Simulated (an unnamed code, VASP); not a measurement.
## InGaAs2: VASP beside the unnamed code

Contents of INCAR:

```
PREC = Accurate
ENCUT = 520
EDIFF = 1E-6
ISMEAR = -1
SIGMA = 0.02
LREAL = F
LASPH = T
NELM = 100
ALGO = Fast
ISIF = 2
LWAVE = F
LCHARG = F
GGA = PE
NBANDS = 26
```

Contents of KPOINTS:

```
Automatic mesh
0
Gamma
  8 8 8
```

Contents of POSCAR:

```
InGaAs2
1.0
    2.1542855493      1.2437773417      6.8182496339
   -2.1542855493      1.2437773417      6.8182496339
    0.0000000000     -2.4875546837      6.8182496338
Ga In As
1 1 2
Direct
    1.0001569942      0.0001569942      0.0001569942
    0.5007578252      0.5007578252      0.5007578252
    0.3699911007      0.3699911007      0.3699911007
    0.8790940799      0.8790940799      0.8790940799
```

Input for the unnamed code:

```yaml
crystal:
  lattice:
    - [2.1542855493, 1.2437773417, 6.8182496339]
    - [-2.1542855493, 1.2437773417, 6.8182496339]
    - [0.0, -2.4875546837, 6.8182496338]
  atoms:
    - { symbol: Ga, position: [1.0001569942, 0.0001569942, 0.0001569942] }
    - { symbol: In, position: [0.5007578252, 0.5007578252, 0.5007578252] }
    - { symbol: As, position: [0.3699911007, 0.3699911007, 0.3699911007] }
    - { symbol: As, position: [0.8790940799, 0.8790940799, 0.8790940799] }
kpoints:
  mp_grid: { grid: [8, 8, 8] }
  band_path:
    path:
      - [0.0, 0.0, 0.0]
      - [-0.5, -0.5, -0.5]
      - [-0.5, -0.1874041083, -0.8125958917]
      - [-0.1874041083, 0.1874041083, -0.5]
      - [0.0, 0.0, -0.5]
      - [0.0, 0.3437020542, -0.3437020542]
      - [-0.3437020542, 0.0, -0.6562979458]
      - [-0.5, 0.0, -0.5]
    npoints: 1
hamiltonian:
  xc: pbe
scf:
  occupations: { method: fermi_dirac, width: 0.02 }
  n_extra_bands: 5
output:
  forces: true
  stress: true
  eigenvalues: true
```

Change from the starting cell: biaxial_xy strain +3.4%.

Alike in both runs: task single point; functional PBE; k mesh 8 × 8 × 8; occupations fermi-dirac, width 0.02 eV; no spin polarisation.

|  | VASP | unnamed code |
| --- | --- | --- |
| version | VASP 6.6.1 | unnamed code |
| potentials or method | VASP PAW PBE potentials, release 64 (Ga_d, In_d, As) | plane waves, PAW |
| plane-wave cutoff (eV) | 520 | 420 |
| valence electrons in the cell | 36 | 56 |

VASP gave:

- pressure (GPa): -1.2
- largest component of the traceless stress (GPa): 1.70
- rms of the force components (eV/Å): 0.024

Problem. Estimate the unnamed code's values.

Solution. Pressure (GPa): -1.3; largest component of the traceless stress (GPa): 1.69; rms of the force components (eV/Å): 0.022.

Atom by atom the forces differ by 0.003 eV/Å (rms over components). The functional is the same, so the differences come from potentials, cutoffs and numerics. The two sets of potentials don't hold the same shells in valence.

Caveats: spin-orbit coupling is left out, which moves the levels of the heavy elements. A k mesh can miss the band edges.
